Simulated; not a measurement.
## Structure optimisation: mercury, beta-Sn type

The calculation used DFT, LDA (PW92), plane waves (420 eV) with PAW, scalar-relativistic. (PAW data from PBE, frozen cores regenerated.)

k-point mesh 12×12×8, Fermi-Dirac smearing 0.1 eV, no spin polarisation. Cell and atoms relax.

Starting structure:

```cif
data_structure
_symmetry_space_group_name_H-M 'P 1'
_symmetry_Int_Tables_number 1
_cell_length_a 4.2596
_cell_length_b 4.2596
_cell_length_c 4.2596
_cell_angle_alpha 97.454
_cell_angle_beta 97.454
_cell_angle_gamma 137.779
_cell_volume 48.45
loop_
_atom_site_label
_atom_site_type_symbol
_atom_site_fract_x
_atom_site_fract_y
_atom_site_fract_z
_atom_site_occupancy
Hg1 Hg 0.00000 0.00000 0.00000 1
Hg2 Hg 0.75000 0.25000 0.50000 1
```

Question: What cell does the relaxation end in?

Answer: C2/c with a = 2.967 Å, b = 8.122 Å, c = 4.027 Å, β = 104.89°; 23.45 Å³ per atom against 24.23 at the start (-3.2 %).

The cell has left the beta-Sn structure type; it ends in C2/c.

Question: How much energy does the relaxation gain?

Answer: 6.7 meV per atom.

The k-point mesh keeps fewer symmetry operations than the starting structure has, so the cell can leave it.

The run behind this (2 atoms in its input) took 88 s of wall time on 2 threads (processor not recorded). The program was a development build.
